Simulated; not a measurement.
A crystal relaxed with r2SCAN has space group P6_3/mmc (No. 194) and a = 3.515 Å, c = 5.550 Å.

| atom | site | x | y | z |
| --- | --- | --- | --- | --- |
| Be | 2a | 0.0000 | 0.0000 | 0.0000 |
| Xx | 2c | 0.3333 | 0.6667 | 0.2500 |

The r2SCAN gap is indirect, 0.76 eV (Γ to K), below the direct gap of 3.00 eV at Γ. With HSE06 the valence top lies at Γ and the conduction bottom at K, 1.07 eV higher; the smallest vertical gap, at Γ, is 3.27 eV. Meshes: r2SCAN 12×12×6, HSE06 6×6×4. r2SCAN's ε∞ is 9.8 along x and y, 10.7 along z.

**Question.** Which element is Xx?
A. Se
B. O
C. Te
D. S

**Answer.** A. Xx is Se: BeSe built on the NiAs prototype. Be has 6 Se at 2.46 Å; Se has 6 Be at 2.46 Å.

Values at 0 K without nuclear motion; spin polarisation is off, and the phase may be a hypothetical one.

Spin-orbit coupling is left out.

The meshes of the hybrids are coarse, so their gaps aren't converged to the digits shown.

Run times: 8 timed runs behind this (inputs of 4 atoms) took 3.9 s to 3.5 min of wall time each (median 17 s), on 2 threads of Arm Neoverse V1. The hosts were shared, and the program was a development build.
